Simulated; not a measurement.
Level of theory: DFT PBE, scalar-relativistic, plane waves, PAW. All cells share a 420 eV cutoff and Γ-centred k meshes spaced at most about 0.3 Å⁻¹ (2π included). No spin polarisation in the final relaxations.

Temperature and zero-point effects are left out.

Compare these two cells of ScF3, each relaxed at this level.

1.

Space group P-31c (No. 163). a = 5.345 Å, b = 5.345 Å, c = 9.685 Å, α = 90.00°, β = 90.00°, γ = 120.00°
```json
{"atom": "Sc", "site": "2b", "symmetry": "-3..", "x": "0.0000", "y": "0.0000", "z": "0.5000"}
{"atom": "Sc", "site": "2d", "symmetry": "3.2", "x": "0.6667", "y": "0.3333", "z": "0.2500"}
{"atom": "F", "site": "12i", "symmetry": "1", "x": "0.9352", "y": "0.6630", "z": "0.3773"}
```

2.

Space group P6_3/mmc (No. 194). a = 5.603 Å, b = 5.603 Å, c = 9.874 Å, α = 90.00°, β = 90.00°, γ = 120.00°
```tsv
atom	site	symmetry	x	y	z
Sc	2a	-3m.	0.0000	0.0000	0.5000
Sc	2d	-6m2	0.6667	0.3333	0.2500
F	12k	.m.	0.8292	0.6585	0.3811
```

**Question.** Which would you expect to be lower, and how large is the difference?

**Answer.** Cell 1 is lower, by 21 meV/atom. Cell 1 has space group P-31c (No. 163), 15.0 Å³/atom and a gap of 6.32 eV on its mesh; cell 2 has space group P6_3/mmc (No. 194), 16.8 Å³/atom and a gap of 5.80 eV. Counting F atoms around Sc (those within 1.25 times the shortest such distance or 1.15 times the sum of covalent radii), cell 1 and cell 2 both have Sc 6. The denser one is the lower, and pressure would at first widen the difference. Both come from invented guesses. The part of the Crystallography Open Database at hand lists ScF3 in space groups No. 155, 167, 191, 194, 221; sharing a group (P6_3/mmc) doesn't make a cell the listed structure.

Kohn–Sham gaps at this level usually fall short of measured ones. Cells relaxed within their symmetry can be saddle points. The P-31c cell of ScF3 came from shaking the P6_3/mmc one.

Cost: of two of the runs behind this (PBE cell relaxation; inputs of 16 atoms), the shorter took 17 s of wall time and the longer 19 s, on 4 threads of Arm Neoverse V1. Launch command: `dft run input.yaml --threads 4 --pin off --max-ram 8192MiB --backend cpu --events-out ev --progress --plain --runs-dir out`. The hosts were shared with other jobs. The program was a development build.
